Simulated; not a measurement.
## Y, diamond: geometry optimisation

Theory: DFT, r2SCAN, plane waves (500 eV) with PAW, scalar-relativistic. The PAW files were generated under PBE, with cores re-solved for the functional.

k-point mesh 8×8×8, Fermi-Dirac smearing 0.1 eV, no spin polarisation. Cell and atoms relax.

Starting structure:

```yaml
crystal:
  lattice:
    - [0.0, 3.5454148505, 3.5454148505]
    - [3.5454148505, 0.0, 3.5454148505]
    - [3.5454148505, 3.5454148505, 0.0]
  atoms:
    - { symbol: "Y", position: [0.125, 0.125, 0.125] }
    - { symbol: "Y", position: [0.875, 0.875, 0.875] }
hamiltonian:
  xc: r2scan
  pseudopotentials:
    kind: paw
    paw:
      "Y": "pseudopotentials/Y.paw"
basis:
  ecutwfc: 500
  fft_grid_basis: typed
kpoints:
  mp_grid: { grid: [8, 8, 8], shift: [0, 0, 0] }
magnetization:
  spin_polarized: false
scf:
  occupations: { method: fermi_dirac, width: 0.1 }
relax:
  max_steps: 60
  f_tol: 0.01
  cell: {}
output:
  write_density: true
  write_potential: true
  elf: true
  volumetric_format: npy
```

Question: The pressure at the start is -0.7 GPa. By how much does the volume change?

Answer: From 44.57 to 41.22 Å³ per atom, -7.5 %. The final cell has a = 6.909 Å.

Question: How much energy does the relaxation gain?

Answer: 8.0 meV per atom.

Cost: the r2SCAN relaxation behind this (2 atoms in its input) needed 40 s of wall time on one thread of Intel Xeon Platinum 8259CL (Skylake/Cascade Lake). Command: `dft run input.yaml --threads 1 --pin off --max-ram 3584MiB --backend cpu --events-out ev --progress --plain --runs-dir out`. The host was shared, and the program was a development build.
